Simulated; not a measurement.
Level of theory: DFT PBE, scalar-relativistic, plane waves, PAW. All cells share a 420 eV cutoff and Γ-centred k meshes spaced about 0.3 Å⁻¹ or finer (0.25 for metals, 2π included). Collinear spin where magnetic atoms keep a moment.

Temperature and zero-point effects are left out.

Compare these two cells of ScTiSe3, each relaxed at this level.

A. (ferromagnetic moments up to 0.9 μB)

Space group P4mm (No. 99). a = 4.597 Å, b = 4.597 Å, c = 6.545 Å, α = 90.00°, β = 90.00°, γ = 90.00°
```json
{"atom": "Sc", "site": "1a", "symmetry": "4mm", "x": "0.0000", "y": "0.0000", "z": "0.0405"}
{"atom": "Ti", "site": "1b", "symmetry": "4mm", "x": "0.5000", "y": "0.5000", "z": "0.4360"}
{"atom": "Se", "site": "2c", "symmetry": "2mm.", "x": "0.5000", "y": "0.0000", "z": "0.2377"}
{"atom": "Se", "site": "1a", "symmetry": "4mm", "x": "0.0000", "y": "0.0000", "z": "0.6563"}
```

B. (ferromagnetic moments up to 0.6 μB)

Space group P4mm (No. 99). a = 4.691 Å, b = 4.691 Å, c = 6.226 Å, α = 90.00°, β = 90.00°, γ = 90.00°
| atom | site | symmetry | x | y | z |
| --- | --- | --- | --- | --- | --- |
| Sc | 1b | 4mm | 0.5000 | 0.5000 | 0.6258 |
| Ti | 1a | 4mm | 0.0000 | 0.0000 | 0.2423 |
| Se | 2c | 2mm. | 0.5000 | 0.0000 | 0.4091 |
| Se | 1a | 4mm | 0.0000 | 0.0000 | 0.8618 |

Problem. Which placement of the atoms is lower in energy, and by how much?

Solution. B is lower, by 113 meV/atom. The two share one framework of sites and differ in which element sits where. A has space group P4mm (No. 99), 27.7 Å³/atom and no gap on its mesh; B has space group P4mm (No. 99), 27.4 Å³/atom and no gap. Counting Se atoms around Sc and Ti (those within 1.25 times the shortest such distance or 1.15 times the sum of covalent radii), A has Sc 5, Ti 4 and B has Sc 4, Ti 5. In A, around Sc lie 5 Se at 2.51–2.64 Å; around Ti lie 4 Se at 2.64 Å; Se on a site of symmetry 2mm has 2 Sc at 2.64 Å and 2 Ti at 2.64 Å; 1 more site not described. In B, around Sc lie 4 Se at 2.71 Å; Ti has 1 Se at 2.37 Å and 4 Se at 2.57 Å; Se on a site of symmetry 2mm has 2 Ti at 2.57 Å and 2 Sc at 2.71 Å; 1 more site not described. Both come from trial cells of a structure search.

Weakly bound directions are ill-defined at this level, which has no dispersion term (P4mm at 27.7 Å³/atom), and this can change margins and order among such cells. Another magnetic order may lie lower. Cells relaxed within their symmetry can be saddle points.

Time and hardware: of two of the runs behind this (PBE cell relaxation; inputs of 5 atoms), the shorter took 9.8 min of wall time and the longer 10 min, on one thread of Arm Neoverse V2. Launch command: `dft run input.yaml --threads 1 --pin off --max-ram 2560MiB --backend cpu --events-out ev --progress --plain --runs-dir out`. The hosts were shared, so the times are rough. The program was a development build.
